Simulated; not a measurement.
## What strain does to Na₂S (antifluorite)

Na₂S (antifluorite), relaxed with r2SCAN in a PAW code. Space group Fm-3m (No. 225), cubic; conventional cell a = 6.511 Å, 23.00 Å³ an atom. Around S lie 8 Na at 2.82 Å; around Na lie 4 S at 2.82 Å.

The axes x, y and z are those of this cell:
```
CELL_PARAMETERS angstrom
0.00000 3.25543 3.25543
3.25543 0.00000 3.25543
3.25543 3.25543 0.00000
ATOMIC_POSITIONS crystal
S 0.00000 0.00000 0.00000
Na 0.25000 0.25000 0.25000
Na 0.75000 0.75000 0.75000
```

Unstrained: The PBE gap is direct at Γ: 2.534 eV. r2SCAN gives a direct gap of 3.088 eV at Γ. HSE06 gives a direct gap of 3.526 eV at Γ. Meshes: PBE 8×8×8, r2SCAN 8×8×8, HSE06 6×6×6. Strains are changes of length per length, and xy shears are angles. After each strain the atoms were relaxed again with r2SCAN within the symmetry that the strain leaves, so tilts or polar shifts that break it weren't tested; points keep the names that they have in the unstrained zone. No spin polarisation and no zero-point or thermal motion.

Changes of the least gap in eV (an overlap counts as a negative gap):
```csv
strain,volume change (%),space group,PBE,r2SCAN,HSE06,"energy rise, r2SCAN (meV/atom)"
uniaxial -4.0 % along [111],-4.0,R-3m,+0.048,+0.051,+0.062,6.9
"xy shear, engineering strain (angle) +3.0 %",0.0,Immm,-0.046,-0.048,-0.046,1.2
uniaxial +1.0 % along x,+1.0,I4/mmm,-0.040,-0.041,-0.044,0.4
isotropic +4.0 % on every length,+12.5,Fm-3m,-0.370,-0.389,-0.413,27.8
uniaxial -2.0 % along z,-2.0,I4/mmm,+0.043,+0.046,+0.050,1.7
```

Uniaxial -4.0 % along [111], other directions held. HSE06: the gap goes from 3.526 to 3.588 eV (+0.062 eV); with r2SCAN the top three valence levels at Γ, degenerate before, become 1+2 from the top over 121 meV. Stress change with r2SCAN, compression positive: xx +1.38, yy +1.38, zz +1.38, xy +0.55, xz +0.55, yz +0.55 GPa.

Xy shear, engineering strain (angle) +3.0 %. HSE06: the gap goes from 3.526 to 3.480 eV (-0.046 eV); with r2SCAN the top three valence levels at Γ, degenerate before, become 1+1+1 from the top over 83 meV. Stress change with r2SCAN, compression positive: xx +0.01, yy +0.01, zz +0.02, xy -0.58 GPa.

Uniaxial +1.0 % along x, other directions held. HSE06: the gap goes from 3.526 to 3.482 eV (-0.044 eV); with r2SCAN the top three valence levels at Γ, degenerate before, become 2+1 from the top over 19 meV. Stress change with r2SCAN, compression positive: xx -0.57, yy -0.16, zz -0.16 GPa.

Isotropic +4.0 % on every length. HSE06: the gap goes from 3.526 to 3.113 eV (-0.413 eV). Stress change with r2SCAN, compression positive: xx -2.81, yy -2.81, zz -2.81 GPa. For HSE06, dE_g/d ln V = -3.5 eV over this step.

Uniaxial -2.0 % along z, other directions held. HSE06: the gap goes from 3.526 to 3.576 eV (+0.050 eV); with r2SCAN the top three valence levels at Γ, degenerate before, become 1+2 from the top over 36 meV. Stress change with r2SCAN, compression positive: xx +0.37, yy +0.37, zz +1.19 GPa.

The meshes of the hybrids are coarse, so their gaps aren't converged to the digits shown.

The splittings at Γ are without spin-orbit coupling, which regroups them where it is of like size or larger.

Wall-clock times with 3 atoms in the input: PBE single point (6 runs), 2 to 6.3 s each; r2SCAN single point (6 runs), 4.2 to 12 s each; HSE06 single point (6 runs), 1.9 to 3 min each. They ran on 2 threads (processor not recorded). The times give a sense of scale, and aren't a controlled comparison. The program was a development build.
